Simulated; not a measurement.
Strain and the gap of RbCl (rocksalt)

RbCl built on the rocksalt prototype, relaxed with r2SCAN. Space group Fm-3m (No. 225), cubic; a = 6.612 Å in the conventional setting, 36.13 Å³ an atom. Rb is surrounded by 6 Cl at 3.31 Å; Cl is surrounded by 6 Rb at 3.31 Å.

The axes x, y and z are those of this cell:
```
Rb Cl
1.0
     0.00000    3.30581    3.30581
     3.30581    0.00000    3.30581
     3.30581    3.30581    0.00000
Rb Cl
1 1
Direct
  0.00000 0.00000 0.00000
  0.50000 0.50000 0.50000
```

Unstrained: The PBE gap is direct at Γ: 4.957 eV. r2SCAN gives a direct gap of 5.556 eV at Γ. The HSE06 gap is direct at Γ: 6.250 eV. Meshes: PBE 6×6×6, r2SCAN 6×6×6, HSE06 4×4×4. Strains are changes of length per length, and xy shears are angles. After each strain the atoms were relaxed again with r2SCAN within the symmetry that the strain leaves, so tilts or polar shifts that break it weren't tested; points keep the names that they have in the unstrained zone. Calculated for a static, non-magnetic cell.

Changes of the least gap in eV (an overlap counts as a negative gap):
```json
{"strain": "uniaxial +1.12 % along [111]", "volume change (%)": "+1.1", "space group": "R-3m", "PBE": "-0.041", "r2SCAN": "-0.041", "HSE06": "-0.043", "energy rise, r2SCAN (meV/atom)": "0.3"}
{"strain": "xy shear, engineering strain (angle) -1.34 %", "volume change (%)": "0.0", "space group": "Immm", "PBE": "-0.009", "r2SCAN": "-0.009", "HSE06": "-0.010", "energy rise, r2SCAN (meV/atom)": "0.1"}
{"strain": "biaxial +3.29 % in x and y, z held", "volume change (%)": "+6.7", "space group": "I4/mmm", "PBE": "-0.221", "r2SCAN": "-0.223", "HSE06": "-0.235", "energy rise, r2SCAN (meV/atom)": "9.2"}
```

Uniaxial +1.12 % along [111], other directions held. HSE06: the gap goes from 6.250 to 6.207 eV (-0.043 eV); with r2SCAN the top three valence levels at Γ, degenerate before, become 2+1 from the top over 14 meV. Stress change with r2SCAN, compression positive: xx -0.18, yy -0.18, zz -0.18, xy -0.04, xz -0.04, yz -0.04 GPa.

Xy shear, engineering strain (angle) -1.34 %. HSE06: the gap goes from 6.250 to 6.240 eV (-0.010 eV); with r2SCAN the top three valence levels at Γ, degenerate before, become 1+1+1 from the top over 17 meV. Stress change with r2SCAN, compression positive: xx 0.00, yy 0.00, zz 0.00, xy +0.06 GPa.

Biaxial +3.29 % in x and y, z held. HSE06: the gap goes from 6.250 to 6.015 eV (-0.235 eV); with r2SCAN the top three valence levels at Γ, degenerate before, become 1+2 from the top over 32 meV. Stress change with r2SCAN, compression positive: xx -1.16, yy -1.16, zz -0.31 GPa.

The meshes of the hybrids are coarse, so their gaps aren't converged to the digits shown.

The splittings at Γ are without spin-orbit coupling, which regroups them where it is of like size or larger.

Wall times with 2 atoms in the input: PBE single point (4 runs), 0.81 to 1 s each; r2SCAN single point (4 runs), 1.9 to 2.6 s each; HSE06 single point (4 runs), 13 to 16 s each. They ran on 2 to 4 threads of AMD EPYC 7R13 (Zen 3), where recorded. Launch command of the longest: `dft run input.yaml --threads 2 --pin off --max-ram 2211MiB --backend cpu --events-out ev --progress --plain --runs-dir out`. The times give a sense of scale, and aren't a controlled comparison. Some hosts were shared, and the program was a development build.
